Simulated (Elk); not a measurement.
**Turning relativity up and down in Cd (bcc type)**

```
CELL_PARAMETERS angstrom
-1.71792 1.71792 1.71792
1.71792 -1.71792 1.71792
1.71792 1.71792 -1.71792
ATOMIC_POSITIONS crystal
Cd 0.00000 0.00000 0.00000
```

This is a prototype cell at a chosen volume, and whether it is the ground state is a separate question.

Computed with Elk 11.2.3 (with local patches); functional LDA, with spin–orbit coupling. Settings: a Γ-centred 16×16×16 k mesh, Fermi–Dirac smearing of 0.082 eV, R·Kmax = 7.5, lmax = 8, sphere radii Cd 2.60 bohr, no spin polarisation. Methods: all-electron APW+lo with Dirac cores.

Elk's basis wasn't converged run by run.

The speed of light is multiplied by the factor in the first column at a fixed cell: 100 is the non-relativistic limit, and factors under 1 make relativity stronger than in nature. Core levels are depths below the Fermi level (valence top where gapped); d and s states are counted within 12 eV under the Fermi level.

| c/c0 | N(EF), interpolated DOS (states/eV/atom) | Cd 4s (eV) | Cd 3p splitting (eV) | centre of filled d (eV) | filled s in the sphere (e) | sphere electrons − Z, Cd |
| --- | --- | --- | --- | --- | --- | --- |
| 0.8 | 0.36 | 108.0 | 56.38 | -8.39 | 0.74 | -1.274 |
| 0.9 | 0.36 | 105.0 | 43.26 | -8.77 | 0.68 | -1.288 |
| 1 | 0.35 | 103.0 | 34.33 | -9.02 | 0.65 | -1.296 |
| 100 | 0.33 | 95.1 | 0.00 | -10.04 | ? | -1.326 |

(1) Give the missing entry: row "100", column "filled s in the sphere (e)".

Answers

(1) 0.54.

Timing: 4 timed runs behind this took 64 to 70 s of wall time each, on one thread of Arm Neoverse V2. Launch command: `OMP_NUM_THREADS=1 elk`. The hosts were shared with other jobs, which can slow a run.
